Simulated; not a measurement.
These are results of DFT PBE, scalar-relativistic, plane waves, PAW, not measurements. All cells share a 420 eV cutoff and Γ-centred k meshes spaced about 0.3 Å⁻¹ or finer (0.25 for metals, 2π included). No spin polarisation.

All energies are static (0 K, no zero-point motion).

Two forms of HfHCl₃ were relaxed alike.

1.

```
Hf H Cl
1.0
    10.41891    0.00000    0.00000
    -5.20945    9.02304    0.00000
     0.00000    0.00000    3.97578
Hf H Cl
2 2 6
Cartesian
  0.0000 6.0154 0.9939
  5.2095 3.0077 2.9818
  0.0000 6.0154 2.9818
  5.2095 3.0077 0.9939
  0.7512 3.8237 0.9939
  -2.2736 6.4606 0.9939
  1.5224 7.7617 0.9939
  3.6870 1.2613 2.9818
  4.4582 5.1993 2.9818
  7.4831 2.5624 2.9818
```

2.

```
Hf H Cl
1.0
     7.39068    0.00000    0.00000
     0.00000    8.26446    0.00000
    -1.80279    0.00000    5.82948
Hf H Cl
2 2 6
Direct
  0.98450 0.88859 0.75246
  0.98450 0.11141 0.25246
  0.06812 0.93448 0.07822
  0.06812 0.06552 0.57822
  0.29027 0.79673 0.79743
  0.82155 0.65552 0.79531
  0.78556 0.88159 0.32658
  0.29027 0.20327 0.29743
  0.82155 0.34448 0.29531
  0.78556 0.11841 0.82658
```

Question: Which form is favoured at zero pressure, and by what margin per atom?

Answer: Cell 2 is lower, by 54 meV/atom. Cell 1 has space group P6_3/m (No. 176), 37.4 Å³/atom and a gap of 3.37 eV on its mesh; cell 2 has space group Pc (No. 7), 35.6 Å³/atom and a gap of 3.81 eV. Counting Cl or H atoms around Hf (for each partner element, those within 1.25 times its shortest distance or 1.15 times the sum of covalent radii, where it is the nearest in units of that sum or under 1.3; a plus sign parts groups by distance over the sum of covalent radii), cell 1 has Hf 3+2 and cell 2 has Hf 6. Both come from trial cells of a structure search.

Weakly bound directions are ill-defined at this level, which has no dispersion term (P6_3/m, Pc), and this can change margins and order among such cells. Spin–orbit coupling, which can matter for Hf, is left out. Kohn–Sham gaps at this level usually fall short of measured ones. With hydrogen, zero-point motion can shift such differences by 10 meV/atom or more. With atoms moved at random, cell 1 and cell 2 came back.

Wall-clock times, where recorded: PBE cell relaxation (2 runs, 10 atoms), 19 to 66 s each on one thread; PBE phonon run, 8.7 min on 3 threads. They ran on Intel Xeon 6975P-C (Granite Rapids). Launch command of the longest: `dft run input.yaml --threads 3 --pin off --max-ram 7680MiB --backend cpu --events-out ev --progress --plain --runs-dir out`. The times give a sense of scale, and aren't a controlled comparison. The hosts were shared with other jobs. The program was a development build.
